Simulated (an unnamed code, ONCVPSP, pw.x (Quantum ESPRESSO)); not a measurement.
# Equation-of-state test of one ONCV potential (Si (Z = 14))

* Element: silicon
* Generator: ONCVPSP 4.0.1.1 (patched build)
* Type: optimised norm-conserving Vanderbilt (ONCV)
* Functional: PBE
* Relativity: scalar-relativistic
* Frozen core: [Ne]
* Valence charge: 4
* Reference configuration: 3s1.75 3p2.25
* Partial waves: 3s: rc 2.00 bohr, ncon 4, nbas 9, qcut 2.7 1/bohr, 2 projectors, debl 1.8 Ha; 3p: rc 1.70 bohr, ncon 4, nbas 9, qcut 4.4 1/bohr, 2 projectors, debl 1.6 Ha; d scattering state at 0.05 Ha: rc 2.10 bohr, ncon 3, nbas 6, qcut 5.4 1/bohr, 2 projectors, debl 3.1 Ha
* Local potential: polynomial inside 1.60 bohr (lpopt 5, dvloc0 6 Ha)
* Core correction: Teter function, fcfact 2.25, rcfact 1.15

Atomic tests: cutoffs needed: 29 Ha and 57 Ha (the cutoffs (Ha) at which the residual kinetic energy of the hardest occupied pseudo-wave falls to 1 and 0.1 mHa per electron); ghost test: no bound ghost flagged; no localised positive-energy state flagged; largest excitation error: +11 meV (all-electron minus pseudo) for 3s2 3p0, out of 4 test configurations.

Crystal test: diamond Si in pw.x 7.5, no spin, 8³ k-points, Fermi–Dirac smearing 0.01 Ry, cutoffs 135/540 Ry. The lattice is a test structure that the element need not adopt, and mesh and smearing are coarse.

pw.x input:

```
&control
  calculation='scf', prefix='x', pseudo_dir='./', outdir='./tmp', tstress=.true., disk_io='low'
/
&system
  ibrav=0, nat=2, ntyp=1, ecutwfc=135, ecutrho=540, nbnd=11,
  occupations='smearing', smearing='fd', degauss=0.01
/
&electrons
  conv_thr=1e-09, mixing_beta=0.4, electron_maxstep=70
/
ATOMIC_SPECIES
Si 1.0 Si.UPF
CELL_PARAMETERS angstrom
  0.00000000 2.73520428 2.73520428
  2.73520428 0.00000000 2.73520428
  2.73520428 2.73520428 0.00000000
ATOMIC_POSITIONS crystal
Si 0.0000 0.0000 0.0000
Si 0.2500 0.2500 0.2500
K_POINTS automatic
8 8 8 0 0 0
```

```bash
pw.x < Si.scf.in > Si.scf.out
```

Question: How does the run end?

Answer: It converges; the pressure is 0.17 GPa against -0.05 GPa from all-electron LAPW.  The log shows:

```
     unit-cell volume          =     276.1823 (a.u.)^3
     number of electrons       =         8.00
     number of Kohn-Sham states=           11
     kinetic-energy cutoff     =     135.0000  Ry
     charge density cutoff     =     540.0000  Ry
     scf convergence threshold =      1.0E-09
     Exchange-correlation= PBE
     number of k points=    29  Fermi-Dirac smearing, width (Ry)=  0.0100
     iteration #  1     ecut=   135.00 Ry     beta= 0.40
     total energy              =     -16.14373442 Ry
     estimated scf accuracy    <       0.06448039 Ry
     iteration #  2     ecut=   135.00 Ry     beta= 0.40
     total energy              =     -16.14033754 Ry
     estimated scf accuracy    <       0.01727949 Ry
     iteration #  3     ecut=   135.00 Ry     beta= 0.40
     total energy              =     -16.14129652 Ry
     estimated scf accuracy    <       0.00021914 Ry
     iteration #  4     ecut=   135.00 Ry     beta= 0.40
     c_bands:  1 eigenvalues not converged
     total energy              =     -16.14131963 Ry
     estimated scf accuracy    <       0.00000142 Ry
     iteration #  5     ecut=   135.00 Ry     beta= 0.40
     total energy              =     -16.14132066 Ry
     estimated scf accuracy    <       0.00000011 Ry
     iteration #  6     ecut=   135.00 Ry     beta= 0.40
     total energy              =     -16.14132068 Ry
     estimated scf accuracy    <          2.5E-09 Ry
     iteration #  7     ecut=   135.00 Ry     beta= 0.40
     the Fermi energy is     6.2564 ev
!    total energy              =     -16.14132068 Ry
     estimated scf accuracy    <          2.0E-10 Ry
     smearing contrib. (-TS)   =      -0.00028021 Ry
     The total energy is F=E-TS. E is the sum of the following terms:
     one-electron contribution =       4.64192677 Ry
     hartree contribution      =       1.11923596 Ry
     xc contribution           =      -5.22734912 Ry
     ewald contribution        =     -16.67485408 Ry
     convergence has been achieved in   7 iterations
          total   stress  (Ry/bohr**3)                   (kbar)     P=        1.66
```

Run time: one of the runs behind this, made with ONCVPSP, took 4.8 s of wall time on one thread of Arm Neoverse N1. The command was `oncvpsp.x < Si.dat > Si.out`. The machine was shared, so the time is rough.
